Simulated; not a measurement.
## Crystals of one type (R-3m): Bulk modulus and equilibrium volume per atom

Results calculated with an electronic-structure code, not measured. Energy against volume at fixed shape and fractional coordinates by the named method, from the given cell, third-order Birch-Murnaghan fit where the minimum lies in the range, no spin or spin-orbit, a sheet repeats along a, b.

Settings of every row: method r2SCAN; periodic directions 3; potentials PAW; wave cutoff 500 eV.

Limits: cells from prototypes or lists of computed structures, which needn't be the stable phases (all rows); cells and atoms come from relaxations with r2SCAN.

Each row is one crystal in space group R-3m (No. 166) with 4 atoms in the cell and the same ratio of atoms; x is the equilibrium volume per atom, y the bulk modulus.

| row | formula | k mesh | smearing width (eV) | equilibrium volume per atom (Å³) | bulk modulus (GPa) |
| --- | --- | --- | --- | --- | --- |
| 1 | Mg2SO | 8x8x8 | 0 | 13.278 | 108.0 |
| 2 | Cd2SO | 8x8x8 | 0.02 | 16.435 | 107.3 |
| 3 | Cd2SeO | 6x6x6 | 0.02 | 17.647 | 97.3 |
| 4 | Ca2SeO | 6x6x6 | 0 | 19.357 | 73.8 |
| 5 | Sr2SeO | 6x6x6 | 0 | 23.324 | 62.0 |
| 6 | Sr2TeO | 6x6x6 | 0 | 26.077 | ? |
| 7 | Ba2SO | 6x6x6 | 0 | 26.615 | 56.8 |
| 8 | BaCaS2 | 6x6x6 | 0 | 27.860 | 51.9 |
| 9 | Ba2SeO | 6x6x6 | 0 | 28.048 | 52.6 |
| 10 | Sn2TeS | 6x6x6 | 0.02 | 28.105 | 50.1 |

Question: what bulk modulus should Sr2TeO (row 6) have?

Worked estimate. Within a structure type the bulk modulus often falls roughly as a power of the volume, so take logarithms of both. The shown rows have ln x = 2.586, 2.799, 2.871, 2.963, 3.149, 3.281, 3.327, 3.334, 3.336 and ln y = 4.682, 4.676, 4.578, 4.301, 4.127, 4.040, 3.949, 3.963, 3.914. The means are 3.072 and 4.248; the sums about them are S_xx = 0.616 and S_xy = -0.6918, so the exponent is -1.12, and the standard deviation about the line is 8.5 %. Row 6 has ln x = 3.261, so ln y = 4.248 − 1.12 × (3.261 − 3.072) = 4.036 and y = 56.6 GPa.

The calculation gave 53.2 GPa. The line lies 3.4 GPa too high, within two standard deviations. The line sums up these rows, a set chosen because a line describes it; it is no law, within this structure type or beyond it.

Cost: 50 timed runs behind this (r2SCAN single point; inputs of 4 atoms) took 4.8 to 9.6 s of wall time each (median 7 s), on 2 threads of Arm Neoverse V1 or Arm Neoverse V2. Launch command: `dft run input.yaml --threads 2 --pin off --max-ram 2764MiB --backend cpu --events-out ev --progress --plain --runs-dir out`. The hosts were shared with other jobs. The program was a development build.
